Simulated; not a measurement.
input.yaml

```yaml
crystal:
  lattice:
    - [2.8633085749, 0.0, 0.0]
    - [-1.4316542875, 2.4796979648, 0.0]
    - [0.0, 0.0, 9.5016109238]
  atoms:
    - { symbol: Al, position: [0.0, 1.0, 0.0] }
    - { symbol: Al, position: [0.0, 1.0, 0.5] }
    - { symbol: Al, position: [0.3333333333, 0.6666666667, 0.25] }
    - { symbol: Al, position: [0.6666666667, 0.3333333333, 0.75] }
hamiltonian:
  xc: rpbe
  pseudopotentials:
    kind: paw
    paw:
      Al: "pseudopotentials/Al.paw"
basis:
  ecutwfc: 420
  fft_grid_basis: typed
kpoints:
  mp_grid: { grid: [17, 17, 5], shift: [0, 0, 0] }
magnetization:
  spin_polarized: false
scf:
  occupations: { method: fermi_dirac, width: 0.1 }
output:
  write_density: true
  write_potential: true
  elf: true
  volumetric_format: npy
```

and its output:

```
Engine: dft, x86_64-unknown-linux-gnu
Pseudopotentials: kind: paw
Pseudopotential: Al, paw, valence charge 3, recommended cutoff 420 eV (normal) 
Functional definition: RPBE
  parameter kappa = 0.804
  parameter beta = 0.06672455060314922
  exchange = rpbe_x(kappa = kappa, mu = beta*pi^2/3)
  correlation = pbe_c(beta = beta)
Crystal: 4 atoms, lattice volume = 67.463 Å³
Basis set: ecut = 420 eV, 1315 PW (Γ)
Bands: 10, of which v1, the nominal top of the filled ones, is band 6 counted from 1 (5 counted from 0)
Symmetry: 24 space group operations
Space group: P63/mmc (ITA 194), of the structure as read, at distance tolerance 4.1e-5 Å
k-points: 99 of 1445
Non-local potential: Al, projectors of the file, l = 0: 2, l = 1: 2, l = 2: 1
PAW form: soft (Blöchl's): semilocal exchange-correlation on the pseudo side does not see the compensation charge
PAW frozen core: Al, regenerated for the run's functional, and the local potential with it (the file was generated under x = pbe(κ = 0.804, μ = 0.2195149727645171), c = pbe(β = 0.06672455060314922))
PAW one-centre angular grid: Al, 110 points (default); XC on 64 Gauss nodes
Initial density: superposition of atomic densities (neutral atoms: chi_scale 0, normalization atom), corrected by the library's trained network
Initial wavefunctions: pseudopotential atomic-orbital guess
Functional: x = rpbe, c = pbe(β = 0.06672455060314922)
SCF iter   1: F=—  HF=-2161.745225 eV  |F-HF|=—  |Δ(HF+E_count)|=         —  Δρ=2.07e-3  dr2=2.82e-3  ethr=1.77e-3  ⟨swp⟩=7.0  Hψ=19136  notcnv=0  defer=24
automatic band count: the SCF goes on with 14 bands, as 10 were too few: the levels above may hold too much charge
SCF iter   2: F=—  HF=-2161.744791 eV  |F-HF|=—  |Δ(HF+E_count)|=   4.34e-4  Δρ=1.31e-3  dr2=1.18e-3  ethr=2.35e-5  ⟨swp⟩=1.0  Hψ=2179  notcnv=0  defer=26
SCF iter   3: F=—  HF=-2161.744505 eV  |F-HF|=—  |Δ(HF+E_count)|=   2.86e-4  Δρ=9.13e-5  dr2=1.68e-5  ethr=9.82e-6  ⟨swp⟩=1.7  Hψ=1610  notcnv=0  defer=26
SCF iter   4: F=—  HF=-2161.744501 eV  |F-HF|=—  |Δ(HF+E_count)|=   3.98e-6  Δρ=5.06e-5  dr2=8.20e-6  ethr=1.40e-7  ⟨swp⟩=2.0  Hψ=1646  notcnv=0  defer=26
SCF iter   5: F=—  HF=-2161.744499 eV  |F-HF|=—  |Δ(HF+E_count)|=   2.23e-6  Δρ=1.04e-5  dr2=2.83e-7  ethr=6.83e-8  ⟨swp⟩=1.8  Hψ=1570  notcnv=0  defer=26
SCF iter   6: F=-2161.744499 eV  HF=-2161.744499 eV  |F-HF|=3.56e-9  |Δ(HF+E_count)|=   7.49e-8  Δρ=1.75e-6  dr2=5.21e-9  ethr=8.33e-10  ⟨swp⟩=5.3  Hψ=4449  notcnv=0
SCF 1 converged in 6 iterations: F = -2161.744499 eV  dr2 = 5.21e-9
SCF converged after 6 iterations
Free energy (F): -2161.744499 eV
Harris-Foulkes:  -2161.744499 eV  (|F-HF|=3.56e-9)
Internal energy: -2161.692083 eV  (E = F + TS)
E sigma→0 (E₀):  -2161.718291 eV
Entropy (-TS):   -0.052415 eV (-13.104 meV/atom)
Fermi energy:    7.819734 eV
--- Per-component energies (eV) ---
  E_band       = 41.496910
  E_kinetic    = 89.720997
  E_local      = 39.357675  (includes V_loc(G=0)·N_el)
  E_nonlocal   = 39.768317
  E_hartree    = 0.400243
  E_xc         = -158.790092
  E_vxc        = -114.612448  (∫ρ·V_xc dr)
  E_paw        = -1880.176275  (= ΣΔE_a)
  E_vpaw       = -13.538111  (= ΣTr[D̂ρ^β])
  E_aug_tail   = -0.000006  (compensation charges beyond the density's cutoff)
  E_ewald      = -291.903898
  E_core_change = -0.069045  (= ΣΔE_core)
  E_smearing   = -0.052415  (= −TS)
  E_closure    = -0.000000  (closes the sum)
  Σ components = -2161.744499   (vs F -2161.744499, Δ=0.00e0)
--- Band table (eV; the first three rows and the last of 99) ---
  k-point 0: bands = ["-3.1667", "-1.5373", "-1.5350", "3.2110", "3.2963", "10.9205", "10.9303", "18.5857", "18.5857", "18.7506", "18.7506", "19.6801", "19.6801", "19.7200"]
  k-point 1: bands = ["-3.1011", "-2.1211", "-0.8244", "2.0532", "4.5701", "9.1813", "12.7603", "18.5172", "18.6373", "18.6373", "18.8034", "18.8034", "19.4061", "19.4061"]
  k-point 2: bands = ["-2.9046", "-2.5776", "0.0125", "0.9725", "5.9987", "7.5372", "14.6703", "16.6219", "18.7900", "18.7900", "18.9415", "18.9415", "19.0864", "19.0864"]
  k-point 98: bands = ["4.4018", "4.4924", "4.6932", "4.7890", "5.7545", "5.9918", "7.1983", "7.3536", "8.1107", "8.4376", "9.1132", "9.7465", "13.1086", "13.2149"]
```

Time and hardware: the run behind this (4 atoms in its input) took 2.2 s on 2 threads of Intel Xeon 6975P-C (Granite Rapids). The host was shared, and the program was a development build.
